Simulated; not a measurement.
# twin(11-21) boundary in hcp Ru with Cr (substitutional): structure and resistance

Aim: the relaxed structure and the specific resistance of the twin(11-21) boundary in hcp Ru with Cr (substitutional).

Calculated with an electronic-structure code; plane-wave DFT, PBE, PAW files; relaxation of a bicrystal slab with its lowest layers held; PAW set soft_1, in the first sound run; inputs show where later runs differ.

### Step 1. The starting structure

The cell holds 30 atoms: 29 Ru and 1 Cr. Cell: a = 4.687 Å, b = 5.065 Å, c = 30.351 Å, α = 90.0°, β = 90.0°, γ = 62.4°. It derives from Ru. built on the (1 1 1) plane; 2 overlapping atoms removed and the grains opened by 0 Å. Vacuum lies along c.

### Step 2. Relaxing the bicrystal

The boundary is built by mirroring the lower grain in the boundary plane and removing any atoms that overlap; then the Cr is put in at the boundary. A thin bicrystal slab is relaxed first, with the lowest layers held and the upper grain free to shift and open.

Contents of input.yaml:

```yaml
crystal:
  lattice:
    - [4.6865830751, 0.0, 0.0]
    - [2.3432915376, 4.4905462942, 0.0]
    - [0.0, 0.0, 30.350593883]
  atoms:
    - { symbol: Ru, position: [0.1443624965, 0.7946083403, 0.1647414222] }
    - { symbol: Ru, position: [0.5837211773, 0.2492243119, 0.1859937179] }
    - { symbol: Ru, position: [0.6897465249, 0.7038402836, 0.2072460136] }
    - { symbol: Ru, position: [0.1291052056, 0.1584562552, 0.2284983093] }
    - { symbol: Ru, position: [0.2351305532, 0.6130722268, 0.249750605] }
    - { symbol: Ru, position: [0.674489234, 0.0676881985, 0.2710029007] }
    - { symbol: Ru, position: [0.7805145816, 0.5223041701, 0.2922551964] }
    - { symbol: Ru, position: [0.2198732624, 0.9769201418, 0.3135074921] }
    - { symbol: Ru, position: [0.32589861, 0.4315361134, 0.3347597878] }
    - { symbol: Ru, position: [0.7652572907, 0.8861520851, 0.3560120835] }
    - { symbol: Ru, position: [0.8712826383, 0.3407680567, 0.3772643792] }
    - { symbol: Ru, position: [0.3106413191, 0.7953840284, 0.398516675] }
    - { symbol: Ru, position: [0.4166666667, 0.25, 0.4197689707] }
    - { symbol: Cr, position: [0.8560253475, 0.7046159716, 0.4410212664] }
    - { symbol: Ru, position: [0.3106413191, 0.7953840284, 0.4835258578] }
    - { symbol: Ru, position: [0.8712826383, 0.3407680567, 0.5047781535] }
    - { symbol: Ru, position: [0.7652572907, 0.8861520851, 0.5260304492] }
    - { symbol: Ru, position: [0.32589861, 0.4315361134, 0.5472827449] }
    - { symbol: Ru, position: [0.2198732624, 0.9769201418, 0.5685350406] }
    - { symbol: Ru, position: [0.7805145816, 0.5223041701, 0.5897873363] }
    - { symbol: Ru, position: [0.674489234, 0.0676881985, 0.611039632] }
    - { symbol: Ru, position: [0.2351305532, 0.6130722268, 0.6322919277] }
    - { symbol: Ru, position: [0.1291052056, 0.1584562552, 0.6535442234] }
    - { symbol: Ru, position: [0.6897465249, 0.7038402836, 0.6747965192] }
    - { symbol: Ru, position: [0.5837211773, 0.2492243119, 0.6960488149] }
    - { symbol: Ru, position: [0.1443624965, 0.7946083403, 0.7173011106] }
    - { symbol: Ru, position: [0.0383371489, 0.3399923686, 0.7385534063] }
    - { symbol: Ru, position: [0.5989784681, 0.885376397, 0.759805702] }
    - { symbol: Ru, position: [0.4929531205, 0.4307604253, 0.7810579977] }
    - { symbol: Ru, position: [0.0535944398, 0.9761444537, 0.8023102934] }
kpoints:
  mp_grid: { grid: [6, 6, 1] }
hamiltonian:
  xc: pbe
  pseudopotentials: { kind: paw, paw: { folder: soft_1 } }
scf:
  occupations: { method: fermi_dirac, width: 0.1 }
relax:
  f_tol: 0.03
  max_steps: 80
  constraints: [{ sites: [0, 1, 2, 3, 4, 5] }]
```

Command:

```bash
> dft run input.yaml --threads 4 --pin off --max-ram 15360MiB --backend cpu --events-out ev --progress --plain --runs-dir out
```

Numbers of over 12 decimals in the logs are rounded to 6 here.

What it wrote:

```text
Engine: dft, aarch64-unknown-linux-gnu
Pseudopotentials: kind: paw
Pseudopotential: Ru, paw, valence charge 16, recommended cutoff 420 eV (normal), soft_1/Ru.paw
Pseudopotential: Cr, paw, valence charge 14, recommended cutoff 420 eV (normal), soft_1/Cr.paw
Functional definition: PBE
  parameter kappa = 0.804
  parameter beta = 0.066725
  exchange = pbe_x(kappa = kappa, mu = beta*pi^2/3)
  correlation = pbe_c(beta = beta)
Crystal: 30 atoms, lattice volume = 638.738 Å³
Basis set: ecut = 420 eV, 12485 PW (Γ), exchange–correlation on 64×72×432 points (8 copies of the dense FFT grid, shifted against one another)
Bands: 287, of which v1, the nominal top of the filled ones, is band 239 counted from 1 (238 counted from 0)
Symmetry: 1 space group operations
Space group: P1 (ITA 1), of the structure as read, at distance tolerance 8.6e-5 Å
k-points: 20 of 36 (time reversal used)
Non-local potential: Ru, projectors of the file, l = 0: 3, l = 1: 2, l = 2: 2, l = 3: 1
Non-local potential: Cr, projectors of the file, l = 0: 3, l = 1: 2, l = 2: 3, l = 3: 1
PAW form: soft (Blöchl's): semilocal exchange-correlation on the pseudo side does not see the compensation charge
PAW one-centre angular grid: Ru, 590 points (default); XC on 64 Gauss nodes
PAW one-centre angular grid: Cr, 590 points (default); XC on 64 Gauss nodes
Initial density: superposition of atomic densities (neutral atoms: chi_scale 0, normalization atom)
Initial wavefunctions: pseudopotential atomic-orbital guess
Functional: x = pbe(κ = 0.804, μ = 0.219515), c = pbe(β = 0.066725)
SCF iter   1: F=—  HF=-173870.930684 eV  |F-HF|=—  |Δ(HF+E_count)|=         —  Δρ=1.10e-1  dr2=1.95e2  ethr=3.10e-3  ⟨swp⟩=7.3  Hψ=22404  notcnv=0  defer=6
preconditioner: auto → LDOS  [metal: Δε(μ)=0.006 eV  Ē_g=4.803 eV  σ=0.100 eV  W_gap=0.01  n_scr=178 (ndim 8)  ℏωp=22.7 eV  f_vac=0.296  D(μ)=29.48/eV (n_scr^D=264)  β→1.0]
SCF iter   2: F=—  HF=-173878.493315 eV  |F-HF|=—  |Δ(HF+E_count)|=    7.56e0  Δρ=1.76e-1  dr2=2.85e2  ethr=3.10e-3  ⟨swp⟩=4.0  Hψ=16108  notcnv=0  defer=11
SCF iter   3: F=—  HF=-173849.867684 eV  |F-HF|=—  |Δ(HF+E_count)|=    2.86e1  Δρ=3.03e-2  dr2=8.90e0  ethr=3.10e-3  ⟨swp⟩=3.0  Hψ=12859  notcnv=0  defer=26
SCF iter   4: F=—  HF=-173849.417273 eV  |F-HF|=—  |Δ(HF+E_count)|=   4.50e-1  Δρ=1.30e-2  dr2=1.96e0  ethr=1.86e-3  ⟨swp⟩=2.2  Hψ=9689  notcnv=0  defer=20
SCF iter   5: F=—  HF=-173849.308282 eV  |F-HF|=—  |Δ(HF+E_count)|=   1.09e-1  Δρ=2.48e-3  dr2=5.06e-2  ethr=4.10e-4  ⟨swp⟩=2.0  Hψ=8794  notcnv=0  defer=20
SCF iter   6: F=—  HF=-173849.305247 eV  |F-HF|=—  |Δ(HF+E_count)|=   3.03e-3  Δρ=2.56e-3  dr2=7.36e-2  ethr=1.06e-5  ⟨swp⟩=3.0  Hψ=11747  notcnv=0  defer=20
SCF iter   7: F=—  HF=-173849.304738 eV  |F-HF|=—  |Δ(HF+E_count)|=   5.09e-4  Δρ=1.02e-3  dr2=1.09e-2  ethr=1.06e-5  ⟨swp⟩=1.0  Hψ=5720  notcnv=0  defer=20
SCF iter   8: F=—  HF=-173849.305446 eV  |F-HF|=—  |Δ(HF+E_count)|=   7.08e-4  Δρ=2.55e-4  dr2=1.12e-3  ethr=2.28e-6  ⟨swp⟩=2.0  Hψ=6608  notcnv=0  defer=20
SCF iter   9: F=—  HF=-173849.305517 eV  |F-HF|=—  |Δ(HF+E_count)|=   7.10e-5  Δρ=3.11e-4  dr2=1.11e-3  ethr=2.34e-7  ⟨swp⟩=2.0  Hψ=10228  notcnv=0  defer=20
SCF iter  10: F=-173849.305480 eV  HF=-173849.305489 eV  |F-HF|=8.64e-6  |Δ(HF+E_count)|=   2.87e-5  Δρ=3.04e-5  dr2=1.27e-5  ethr=4.71e-9  ⟨swp⟩=4.0  Hψ=20674  notcnv=0
SCF 1 converged in 10 iterations: F = -173849.305480 eV  dr2 = 1.27e-5
  greatest PAW one-centre occupation: 1.000 electrons in one spin orbital (limit 2), on the Cr atom at site 13 (counted from 0), in its partial waves of l = 0
relax step   1: F+E_penalty+E_count = -173849.30547987 eV  Δ(F+E_penalty+E_count) = +0.000e0 eV  max|allowed force component| = 1.504e0 eV/Å  Δτ_max = 0.0000 Å  (10 SCF iters, dr2 threshold 2.25e-5 eV, accepted)
Initial density: handed on by an earlier stage of this run
Initial wavefunctions: those handed on with the density
iter 1 solved again at ethr=1.29e-3 eV; its pass at ethr=3.10e-3 eV (dr2=6.15e0 eV) is discarded
SCF iter   1: F=—  HF=-173850.172436 eV  |F-HF|=—  |Δ(HF+E_count)|=         —  Δρ=1.60e-2  dr2=6.47e0  ethr=1.29e-3  ⟨swp⟩=1.0  Hψ=19448  notcnv=0  defer=9
preconditioner: auto → LDOS  [metal: Δε(μ)=0.007 eV  Ē_g=4.282 eV  σ=0.100 eV  W_gap=0.02  n_scr=178 (ndim 8)  ℏωp=22.7 eV  f_vac=0.300  D(μ)=33.71/eV (n_scr^D=342)  β→1.0]
SCF iter   2: F=—  HF=-173850.025222 eV  |F-HF|=—  |Δ(HF+E_count)|=   1.47e-1  Δρ=4.83e-3  dr2=2.30e-1  ethr=1.29e-3  ⟨swp⟩=2.0  Hψ=6286  notcnv=0  defer=9
SCF iter   3: F=—  HF=-173850.006539 eV  |F-HF|=—  |Δ(HF+E_count)|=   1.87e-2  Δρ=3.03e-3  dr2=8.97e-2  ethr=4.81e-5  ⟨swp⟩=3.0  Hψ=12745  notcnv=0  defer=10
SCF iter   4: F=—  HF=-173849.986301 eV  |F-HF|=—  |Δ(HF+E_count)|=   2.02e-2  Δρ=4.76e-4  dr2=2.36e-3  ethr=1.88e-5  ⟨swp⟩=2.0  Hψ=8155  notcnv=0  defer=18
SCF iter   5: F=—  HF=-173849.986141 eV  |F-HF|=—  |Δ(HF+E_count)|=   1.60e-4  Δρ=1.26e-4  dr2=1.50e-4  ethr=4.93e-7  ⟨swp⟩=3.1  Hψ=12040  notcnv=0  defer=18
SCF iter   6: F=-173849.986180 eV  HF=-173849.986190 eV  |F-HF|=1.04e-5  |Δ(HF+E_count)|=   4.92e-5  Δρ=5.70e-5  dr2=3.64e-5  ethr=2.09e-8  ⟨swp⟩=2.9  Hψ=20965  notcnv=0
SCF 2 converged in 6 iterations: F = -173849.986180 eV  dr2 = 3.64e-5
relax step   2: F+E_penalty+E_count = -173849.98617980 eV  Δ(F+E_penalty+E_count) = -6.807e-1 eV  max|allowed force component| = 7.449e-1 eV/Å  Δτ_max = 0.1950 Å  (6 SCF iters, dr2 threshold 1.00e-4 eV, accepted)
SCF iter   1: F=—  HF=-173850.981760 eV  |F-HF|=—  |Δ(HF+E_count)|=         —  Δρ=2.33e-2  dr2=3.10e1  ethr=3.10e-3  ⟨swp⟩=5.7  Hψ=14959  notcnv=0  defer=3
preconditioner: auto → LDOS  [metal: Δε(μ)=0.003 eV  Ē_g=4.319 eV  σ=0.100 eV  W_gap=0.01  n_scr=178 (ndim 8)  ℏωp=22.7 eV  f_vac=0.305  D(μ)=33.12/eV (n_scr^D=326)  β→1.0]
SCF iter   2: F=—  HF=-173850.569058 eV  |F-HF|=—  |Δ(HF+E_count)|=   4.13e-1  Δρ=9.68e-3  dr2=1.03e0  ethr=3.10e-3  ⟨swp⟩=2.0  Hψ=7368  notcnv=0  defer=21
SCF iter   3: F=—  HF=-173850.445461 eV  |F-HF|=—  |Δ(HF+E_count)|=   1.24e-1  Δρ=6.08e-3  dr2=4.92e-1  ethr=2.15e-4  ⟨swp⟩=3.0  Hψ=12442  notcnv=0  defer=21
SCF iter   4: F=—  HF=-173850.369160 eV  |F-HF|=—  |Δ(HF+E_count)|=   7.63e-2  Δρ=8.98e-4  dr2=7.72e-3  ethr=1.03e-4  ⟨swp⟩=2.1  Hψ=9775  notcnv=0  defer=21
SCF iter   5: F=—  HF=-173850.367841 eV  |F-HF|=—  |Δ(HF+E_count)|=   1.32e-3  Δρ=2.20e-4  dr2=8.22e-4  ethr=1.62e-6  ⟨swp⟩=3.0  Hψ=11437  notcnv=0  defer=21
SCF iter   6: F=—  HF=-173850.368013 eV  |F-HF|=—  |Δ(HF+E_count)|=   1.72e-4  Δρ=8.86e-5  dr2=7.77e-5  ethr=1.72e-7  ⟨swp⟩=2.5  Hψ=8942  notcnv=0  defer=21
SCF iter   7: F=-173850.368027 eV  HF=-173850.368037 eV  |F-HF|=9.50e-6  |Δ(HF+E_count)|=   2.41e-5  Δρ=3.25e-5  dr2=1.52e-5  ethr=7.26e-9  ⟨swp⟩=5.0  Hψ=19912  notcnv=0
SCF 3 converged in 7 iterations: F = -173850.368027 eV  dr2 = 1.52e-5
relax step   3: F+E_penalty+E_count = -173850.36802744 eV  Δ(F+E_penalty+E_count) = -3.818e-1 eV  max|allowed force component| = 3.658e-1 eV/Å  Δτ_max = 0.1936 Å  (7 SCF iters, dr2 threshold 3.47e-5 eV, accepted)
[...]
relax step   4: F+E_penalty+E_count = -173850.45608608 eV  Δ(F+E_penalty+E_count) = -8.806e-2 eV  max|allowed force component| = 1.255e0 eV/Å  Δτ_max = 0.2000 Å  (7 SCF iters, dr2 threshold 3.23e-5 eV, accepted)
[...]
relax step   5: F+E_penalty+E_count = -173850.55745766 eV  Δ(F+E_penalty+E_count) = -1.014e-1 eV  max|allowed force component| = 1.141e-1 eV/Å  Δτ_max = 0.1427 Å  (6 SCF iters, dr2 threshold 1.00e-4 eV, accepted)
[...]
relax step   6: F+E_penalty+E_count = -173850.48909197 eV  Δ(F+E_penalty+E_count) = +6.837e-2 eV  max|allowed force component| = 3.581e-1 eV/Å  Δτ_max = 0.1337 Å  (9 SCF iters, rejected (line search))
[...]
relax step   7: F+E_penalty+E_count = -173850.56037146 eV  Δ(F+E_penalty+E_count) = -2.914e-3 eV  max|allowed force component| = 1.860e-1 eV/Å  Δτ_max = 0.0668 Å  (9 SCF iters, accepted)
[...]
relax step   8: F+E_penalty+E_count = -173850.56638281 eV  Δ(F+E_penalty+E_count) = -6.011e-3 eV  max|allowed force component| = 4.389e-2 eV/Å  Δτ_max = 0.0455 Å  (6 SCF iters, dr2 threshold 2.16e-6 eV, accepted)
SCF iter   1: F=—  HF=-173850.567381 eV  |F-HF|=—  |Δ(HF+E_count)|=         —  Δρ=9.43e-4  dr2=1.14e-2  ethr=3.00e-5  ⟨swp⟩=2.1  Hψ=10134  notcnv=0  defer=21
preconditioner: auto → LDOS  [metal: Δε(μ)=0.002 eV  Ē_g=4.375 eV  σ=0.100 eV  W_gap=0.01  n_scr=178 (ndim 8)  ℏωp=22.7 eV  f_vac=0.313  D(μ)=32.48/eV (n_scr^D=306)  β→1.0]
SCF iter   2: F=—  HF=-173850.566722 eV  |F-HF|=—  |Δ(HF+E_count)|=   6.59e-4  Δρ=4.93e-4  dr2=1.63e-3  ethr=2.39e-6  ⟨swp⟩=2.0  Hψ=9022  notcnv=0  defer=21
SCF iter   3: F=—  HF=-173850.566284 eV  |F-HF|=—  |Δ(HF+E_count)|=   4.38e-4  Δρ=1.47e-4  dr2=1.47e-4  ethr=3.40e-7  ⟨swp⟩=3.0  Hψ=12186  notcnv=0  defer=21
SCF iter   4: F=—  HF=-173850.566227 eV  |F-HF|=—  |Δ(HF+E_count)|=   5.68e-5  Δρ=3.82e-5  dr2=1.45e-5  ethr=3.07e-8  ⟨swp⟩=2.6  Hψ=9840  notcnv=0  defer=21
SCF iter   5: F=—  HF=-173850.567193 eV  |F-HF|=—  |Δ(HF+E_count)|=   9.66e-4  Δρ=8.10e-6  dr2=5.30e-7  ethr=3.03e-9  ⟨swp⟩=2.9  Hψ=10609  notcnv=0  defer=21
SCF iter   6: F=-173850.567193 eV  HF=-173850.567193 eV  |F-HF|=4.59e-8  |Δ(HF+E_count)|=   2.69e-7  Δρ=3.11e-6  dr2=9.68e-8  ethr=2.09e-11  ⟨swp⟩=5.2  Hψ=21318  notcnv=0
SCF 9 converged in 6 iterations: F = -173850.567193 eV  dr2 = 9.68e-8
relax step   9: F+E_penalty+E_count = -173850.56719339 eV  Δ(F+E_penalty+E_count) = -8.106e-4 eV  max|allowed force component| = 1.983e-2 eV/Å  Δτ_max = 0.0097 Å  (6 SCF iters, accepted)
SCF converged after 6 iterations
Free energy (F): -173850.567193 eV
Harris-Foulkes:  -173850.567193 eV  (|F-HF|=4.59e-8)
Internal energy: -173849.495220 eV  (E = F + TS)
E sigma→0 (E₀):  -173850.031207 eV
Entropy (-TS):   -1.071974 eV (-35.732 meV/atom)
Fermi energy:    13.166286 eV
--- Per-component energies (eV) ---
  E_band       = -6518.741964
  E_kinetic    = 13621.116625
  E_local      = -647463.141793  (includes V_loc(G=0)·N_el)
  E_nonlocal   = 12029.591432
  E_hartree    = 315113.038871
  E_xc         = -5028.807055
  E_vxc        = -6358.450309  (∫ρ·V_xc dr)
  E_paw        = -102768.302520  (= ΣΔE_a)
  E_vpaw       = -8573.972815  (= ΣTr[D̂ρ^β])
  E_aug_tail   = 0.019352  (compensation charges beyond the density's cutoff)
  E_ewald      = 240646.989868
  E_smearing   = -1.071974  (= −TS)
  E_closure    = -0.000000  (closes the sum)
  Σ components = -173850.567193   (vs F -173850.567193, Δ=0.00e0)
--- Forces (eV/Å), atoms counted from 1 ---
  atom   1  Ru     0.20154217    -0.05947132     1.51722725
  atom   2  Ru    -0.16975203    -0.01997288     0.47519526
  atom   3  Ru     0.11039883     0.23852535    -0.34686914
  atom   4  Ru     0.07111813    -0.19001773    -0.81862935
  atom   5  Ru    -0.32533369    -0.00742216    -0.33006600
  atom   6  Ru     0.11800183     0.02681012    -0.50136095
  atom   7  Ru     0.00968159     0.00084404     0.00117820
  atom   8  Ru    -0.01332728     0.00472254    -0.00339504
  atom   9  Ru    -0.01709682    -0.01112975     0.00594812
  atom  10  Ru     0.00776015     0.00492942    -0.00506543
  atom  11  Ru     0.00336056    -0.00163203    -0.00285463
  atom  12  Ru     0.00204550     0.00270776    -0.01061152
  atom  13  Ru     0.00044026     0.00288001    -0.00101775
  atom  14  Cr     0.00689206    -0.00521211     0.00471674
  atom  15  Ru    -0.00291537     0.00642684     0.00185161
  atom  16  Ru    -0.00800562     0.00099980    -0.01348358
  atom  17  Ru     0.00734757     0.00488120     0.00192862
  atom  18  Ru     0.00227252    -0.00408853     0.00405608
  atom  19  Ru     0.00435130    -0.00455186     0.00754002
  atom  20  Ru    -0.00895694     0.00289583     0.00896620
  atom  21  Ru    -0.00840383     0.00407924    -0.00011437
  atom  22  Ru     0.00897163    -0.00307664     0.00566509
  atom  23  Ru     0.00080374     0.00052988    -0.00443994
  atom  24  Ru    -0.00519538     0.00106410     0.00516802
  atom  25  Ru    -0.00441119     0.00256734     0.00123484
  atom  26  Ru     0.00645069    -0.00118315    -0.00300847
  atom  27  Ru     0.01983303    -0.00528172     0.00801317
  atom  28  Ru    -0.01086997     0.00611959    -0.00315243
  atom  29  Ru    -0.01648756     0.00739519     0.00071517
  atom  30  Ru     0.00951280    -0.00552354    -0.00531985
  max |Σ_I F_I| component: 1.85e-4 eV/Å
--- Relaxed structure (9 steps of the walk, 8 accepted, 0 SCFs on fresh bases) ---
  F+E_penalty+E_count = -173850.56719339 eV   max|allowed force component| = 1.983e-2 eV/Å
  atoms:
    - { symbol: Ru, position: [0.144362, 0.7946083403, 0.164741] }
    - { symbol: Ru, position: [0.583721, 0.249224, 0.185994] }
    - { symbol: Ru, position: [0.689747, 0.703840, 0.207246] }
    - { symbol: Ru, position: [0.1291052056, 0.158456, 0.228498] }
    - { symbol: Ru, position: [0.235131, 0.6130722268, 0.249751] }
    - { symbol: Ru, position: [0.674489, 0.0676881985, 0.271003] }
    - { symbol: Ru, position: [0.781474, 0.519711, 0.293783] }
    - { symbol: Ru, position: [0.216450, 0.980637, 0.313056] }
    - { symbol: Ru, position: [0.325053, 0.430603, 0.335234] }
    - { symbol: Ru, position: [0.761487, 0.894914, 0.357616] }
    - { symbol: Ru, position: [0.881431, 0.341184, 0.381113] }
    - { symbol: Ru, position: [0.319566, 0.786367, 0.395051] }
    - { symbol: Ru, position: [0.407265, 0.271659, 0.434815] }
    - { symbol: Cr, position: [0.865775, 0.718152, 0.434356] }
    - { symbol: Ru, position: [0.322350, 0.784543, 0.473762] }
    - { symbol: Ru, position: [0.883938, 0.337857, 0.487382] }
    - { symbol: Ru, position: [0.763683, 0.892090, 0.511024] }
    - { symbol: Ru, position: [0.327826, 0.426512, 0.533138] }
    - { symbol: Ru, position: [0.218496, 0.977611, 0.555561] }
    - { symbol: Ru, position: [0.782432, 0.519252, 0.575233] }
    - { symbol: Ru, position: [0.676146, 0.066473, 0.598153] }
    - { symbol: Ru, position: [0.236496, 0.609401, 0.618283] }
    - { symbol: Ru, position: [0.129148, 0.156001, 0.640591] }
    - { symbol: Ru, position: [0.690671, 0.699936, 0.661406] }
    - { symbol: Ru, position: [0.583137, 0.247043, 0.683185] }
    - { symbol: Ru, position: [0.141915, 0.792283, 0.704117] }
    - { symbol: Ru, position: [0.041052, 0.337323, 0.727229] }
    - { symbol: Ru, position: [0.602088, 0.887279, 0.747907] }
    - { symbol: Ru, position: [0.491693, 0.432128, 0.766547] }
    - { symbol: Ru, position: [0.056708, 0.971284, 0.784865] }
```

Wall time 22 min (4 threads of Arm Neoverse V1, shared host); peak memory 4.7 GiB; 85 min of CPU time.

This run has no spin polarisation, although Cr can carry a moment.

The steps of the relaxation:

| step | energy less that of the first step (eV) | largest force component (eV/Å) |
| --- | --- | --- |
| 1 | 0.0000 | 1.5036 |
| 2 | -0.6807 | 0.7449 |
| 3 | -1.0625 | 0.3658 |
| 4 | -1.1506 | 1.2553 |
| 5 | -1.2520 | 0.1141 |
| 6 | -1.1836 | 0.3581 |
| 7 | -1.2549 | 0.1860 |
| 8 | -1.2609 | 0.0439 |
| 9 | -1.2617 | 0.0198 |

Relaxation step 6 was tried and not accepted.

The atoms that moved most (Å):

| atom | dx | dy | dz | length |
| --- | --- | --- | --- | --- |
| Ru16 | 0.052 | -0.013 | -0.528 | 0.531 |
| Ru30 | 0.003 | -0.022 | -0.529 | 0.530 |
| Ru13 | 0.007 | 0.097 | 0.457 | 0.467 |
| Ru17 | 0.007 | 0.027 | -0.455 | 0.456 |
| Ru20 | 0.002 | -0.014 | -0.442 | 0.442 |
| Ru29 | -0.003 | 0.006 | -0.440 | 0.440 |
| Ru18 | -0.003 | -0.023 | -0.429 | 0.430 |
| Ru22 | -0.002 | -0.016 | -0.425 | 0.425 |

This step gave:

* free energy: -173850.5672 eV
* energy at zero smearing: -173850.0312 eV
* Fermi energy: 13.17 eV

The largest force component on a free atom ends at 0.020 eV/Å, under the tolerance of 0.03, after 9 steps.

(Continued in part 2 of 2.)

[Logs are printed without paths, hosts, clocks, repeated set-up lines and the standing remarks that a program may print on its own settings, such as how far it seeks lower states.]

[Hosts, paths, dates, database ids (printed as entryN), source tags and the programs' standing remarks are cut or masked in the printed files.]
